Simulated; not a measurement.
All numbers below come from DFT PBE, scalar-relativistic, plane waves, PAW. Cutoff 420 eV, Γ-centred meshes of about 0.25 Å⁻¹ or finer for metals and 0.3 Å⁻¹ for insulators (2π included), Gaussian smearing. No spin polarisation.

These are static total energies at zero pressure.

Two forms of HfZr2Se4 were relaxed alike.

A.

Space group Cmmm (No. 65). a = 7.785 Å, b = 10.663 Å, c = 3.784 Å, α = 90.00°, β = 90.00°, γ = 90.00°
```json
{"atom": "Zr", "site": "4f", "symmetry": "..2/m", "x": "0.2500", "y": "0.7500", "z": "0.5000"}
{"atom": "Hf", "site": "2a", "symmetry": "mmm", "x": "0.0000", "y": "0.0000", "z": "0.0000"}
{"atom": "Se", "site": "4i", "symmetry": "m2m", "x": "0.5000", "y": "0.2380", "z": "0.0000"}
{"atom": "Se", "site": "4h", "symmetry": "2mm", "x": "0.2538", "y": "0.0000", "z": "0.5000"}
```

B.

Space group C2/m (No. 12). a = 14.425 Å, b = 3.658 Å, c = 6.755 Å, α = 90.00°, β = 117.04°, γ = 90.00°
```csv
atom,site,symmetry,x,y,z
Zr,4i,m,0.2543,0.0000,0.3036
Hf,2a,2/m,0.0000,0.0000,0.0000
Se,4i,m,0.3668,0.0000,0.0338
Se,4i,m,0.1047,0.0000,0.4409
```

**Question.** Which would you expect to be lower, and how large is the difference?

**Answer.** B is lower, by 40 meV/atom. A has space group Cmmm (No. 65), 22.4 Å³/atom and no gap on its mesh; B has space group C2/m (No. 12), 22.7 Å³/atom and no gap. In A, around Zr lie 6 Se at 2.67–2.72 Å, 4 Zr at 3.78–3.89 Å and 4 Hf at 3.80 Å; Hf is surrounded by 6 Se at 2.74–2.79 Å, 2 Hf at 3.78 Å and 8 Zr at 3.80 Å; around Se on a site of symmetry m2m lie 4 Zr at 2.72 Å and 1 Hf at 2.79 Å; 1 more site not described. In B, around Zr lie 6 Se at 2.70–2.94 Å, 2 Zr at 3.27 Å and 1 Hf at 3.29 Å; around Hf lie 6 Se at 2.66–2.74 Å and 2 Zr at 3.29 Å; Se on its first site is surrounded by 2 Hf at 2.74 Å and 3 Zr at 2.82–2.94 Å; 1 more site not described. Both come from trial cells of a structure search.

Spin–orbit coupling, which can matter for Hf, is left out. Trial moments fell under 0.15 μB along the way in Cmmm and C2/m; another start might hold them. Cells relaxed within their symmetry can be saddle points.

Wall-clock times with 7 atoms in the input, where recorded: PBE single point (2 runs), 2.8 to 4.2 min each; PBE cell relaxation (2 runs), 7.4 to 26 min each. They ran on one thread of Intel Xeon at 2.5 GHz (Skylake/Cascade Lake). Launch command: `dft run input.yaml --threads 1 --pin off --max-ram 2560MiB --backend cpu --events-out ev --progress --plain --runs-dir out`. This isn't a like-for-like benchmark. The hosts were shared, so the times are rough. The program was a development build.
